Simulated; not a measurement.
Calculated with an electronic-structure code: CaIn2P2, settings compared

The input file (plane waves):

```yaml
crystal:
  lattice:
    - [4.063642, 0.0, 0.0]
    - [-2.031821, 3.519221, 0.0]
    - [0.0, 0.0, 17.364669]
  atoms:
    - { symbol: In, position: [0.33333, 0.66667, 0.17198] }
    - { symbol: In, position: [0.66667, 0.33333, 0.67198] }
    - { symbol: In, position: [0.33333, 0.66667, 0.32802] }
    - { symbol: In, position: [0.66667, 0.33333, 0.82802] }
    - { symbol: P, position: [0.33333, 0.66667, 0.60362] }
    - { symbol: P, position: [0.66667, 0.33333, 0.10362] }
    - { symbol: P, position: [0.33333, 0.66667, 0.89638] }
    - { symbol: P, position: [0.66667, 0.33333, 0.39638] }
    - { symbol: Ca, position: [0.0, 0.0, 0.0] }
    - { symbol: Ca, position: [0.0, 0.0, 0.5] }
  symmetry: { tolerance: 0.0003 }
kpoints:
  mp_grid: { grid: [5, 5, 1], shift: [0, 0, 0] }
magnetization:
  spin_polarized: false
scf:
  occupations: { method: fermi_dirac, width: 0.0254 }
hamiltonian:
  pseudopotentials: { kind: paw }
  xc: pbe
basis:
  ecutwfc: 420
output:
  forces: true
  stress: true
  eigenvalues: true
  write_density: true
  write_potential: true
  elf: true
  volumetric_format: npy
```

Launch command:

```bash
dft run input.yaml --threads 1 --pin off --max-ram 2560MiB --backend cpu --events-out ev --progress --plain --runs-dir out
```

Origin of the cell: a known structure type with other elements, at an estimated volume, so it need not be a known compound.

Output of this run (shortened):

```
SCF iter   1: F=—  HF=-29053.827176 eV  Δρ=2.67e-3  dr2=4.26e-2  defer=1
SCF iter   2: F=—  HF=-29053.823403 eV  Δρ=1.36e-3  dr2=6.09e-3  defer=18
SCF iter   3: F=—  HF=-29053.822851 eV  Δρ=6.38e-4  dr2=1.18e-3  defer=18
SCF iter   4: F=—  HF=-29053.823013 eV  Δρ=1.17e-4  dr2=4.58e-5  defer=18
SCF iter   5: F=—  HF=-29053.823093 eV  Δρ=3.09e-5  dr2=3.96e-6  defer=18
SCF iter   6: F=—  HF=-29053.823095 eV  Δρ=1.13e-5  dr2=3.08e-7  defer=18
SCF iter   7: F=-29053.823096 eV  HF=-29053.823096 eV  Δρ=2.43e-6  dr2=2.41e-8
SCF 1 converged in 7 iterations: F = -29053.823096 eV  dr2 = 2.41e-8
SCF converged after 7 iterations
Free energy (F): -29053.823096 eV
Harris-Foulkes:  -29053.823096 eV  (|F-HF|=2.76e-8)
Internal energy: -29053.823095 eV  (E = F + TS)
E sigma→0 (E₀):  -29053.823095 eV
Entropy (-TS):   -0.000001 eV (-0.000 meV/atom)
Fermi energy:    8.609244 eV
--- Per-component energies (eV) ---
  E_band       = -441.648924
  E_kinetic    = 1809.323021
  E_local      = -6850.957014  (includes V_loc(G=0)·N_el)
  E_nonlocal   = 1730.835676
  E_hartree    = 2613.652275
  E_xc         = -1383.452580
  E_vxc        = -985.086673  (∫ρ·V_xc dr)
  E_paw        = -20613.998823  (= ΣΔE_a)
  E_vpaw       = -1373.074173  (= ΣTr[D̂ρ^β])
  E_aug_tail   = 0.000102  (compensation charges beyond the density's cutoff)
  E_ewald      = -6359.225751
  E_smearing   = -0.000001  (= −TS)
  Σ components = -29053.823096   (vs F -29053.823096, Δ=0.00e0)
--- Forces (eV/Å), atoms counted from 1 ---
  atom   1  In     0.000000    -0.000000    -0.533047
  atom   2  In     0.000000     0.000000    -0.533047
  atom   3  In    -0.000000    -0.000000     0.533047
[… 2 lines left out …]
  atom   6  P      0.000000     0.000000    -0.099154
  atom   7  P     -0.000000    -0.000000     0.099154
  atom   8  P      0.000000     0.000000     0.099154
  atom   9  Ca     0.000000    -0.000000     0.000000
  atom  10  Ca     0.000000    -0.000000     0.000000
  max |Σ_I F_I| component: 6.01e-17 eV/Å
--- Stress (GPa, compression-positive) ---
        0.477202       0.000000       0.000000
        0.000000       0.477202       0.000000
        0.000000       0.000000       2.250065
  P = ⅓ Tr σ = 1.0682 GPa (10.682 kbar)
```

The same input was run again with these changes:

1. `scf.mixing.preconditioner` default → ldos; `kpoints.mp_grid.grid` [5, 5, 1] → [3, 3, 1]; `accuracy` default → low
2. `kpoints.mp_grid.grid` [5, 5, 1] → [6, 6, 1]
3. `scf.occupations.width` 0.0254 → default; `scf.occupations.method` fermi_dirac → tetrahedron_uncorrected; `kpoints.mp_grid.grid` [5, 5, 1] → [3, 3, 1]; `hamiltonian.xc` pbe → rpbe
4. `hamiltonian.xc` pbe → pbe96; `scf.max_iter` default → 75

| run | end | SCF iterations | P (GPa) | max force component (eV/Å) | moment (μB) | ΔE(σ→0) (meV/atom) |
| --- | --- | --- | --- | --- | --- | --- |
| base | converged | 7 | 1.07 | 0.533 | – | 0 |
| 1 | converged | 7 | 1.45 | 0.499 | – | 73.99 |
| 2 | converged | 7 | 1.06 | 0.535 | – | -4.05 |
| 3 | converged | 7 | 3.34 | 0.492 | – | – |
| 4 | input refused | 0 | – | – | – | – |

Energies are compared only where functional, datasets, charge and starting cell are the same.

Not properties of the system: run 1 (too coarse or loose: `kpoints.mp_grid.grid` = [3, 3, 1], `accuracy` = low), run 3 (too coarse or loose: `kpoints.mp_grid.grid` = [3, 3, 1]).

Run 3: forces of this functional can be a tenth off on datasets made under PBE.

The base run ran for 3.3 s on 1 thread of Intel(R) Xeon(R) Platinum 8488C (Sapphire Rapids), on a shared host, peak memory 0.55 GiB, from the program's own first density.
